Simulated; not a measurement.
Theory: DFT PBE, scalar-relativistic, plane waves, PAW. All cells share a 420 eV cutoff and Γ-centred k meshes spaced at most about 0.3 Å⁻¹ (about 0.25 or finer for metals, 2π included). No spin polarisation in the final relaxations.

These are static total energies at zero pressure.

Two relaxed structures of ZnSi3N:

A. Space group R3m (No. 160), trigonal, a = 6.672 Å, c = 5.647 Å. Zn has 1 N at 1.96 Å and 3 Si at 2.47 Å; Si is surrounded by 1 N at 1.81 Å and 1 Zn at 2.47 Å; N has 3 Si at 1.81 Å and 1 Zn at 1.96 Å.

B. Space group R32 (No. 155), trigonal, a = 6.195 Å, c = 7.425 Å. Zn has 6 Si at 2.55 Å; around Si lie 1 N at 1.76 Å, 2 Si at 2.53 Å and 2 Zn at 2.55 Å; N is surrounded by 3 Si at 1.76 Å.

Question: Which would you expect to be lower, and how large is the difference?

Answer: A is lower, by 57 meV/atom. A has space group R3m (No. 160), 14.5 Å³/atom and no gap on its mesh; B has space group R32 (No. 155), 16.5 Å³/atom and no gap. Counting Si or Zn atoms around N (for each partner element, those within 1.25 times its shortest distance or 1.15 times the sum of covalent radii, where it is the nearest in units of that sum or under 1.3), A has N 4 and B has N 3. B holds Si–Si chains (shortest 2.53 Å); in A the shortest Si–Si distance is 2.72 Å, near bonding range too. The denser one is the lower, and pressure would at first widen the difference. Even the lower one lies +0.20 eV/atom against the reference forms of the elements (uncorrected), so neither is stable at this level. Both come from invented guesses.

Cells relaxed within their symmetry can be saddle points.

Timing: two of the runs behind this (PBE cell relaxation; inputs of 5 atoms) needed 2 min of wall time each, on one thread of Intel Xeon at 2.7 GHz. Launch command: `dft run input.yaml --threads 1 --pin off --max-ram 2560MiB --backend cpu --events-out ev --progress --plain --runs-dir out`. The hosts were shared with other jobs. The program was a development build.
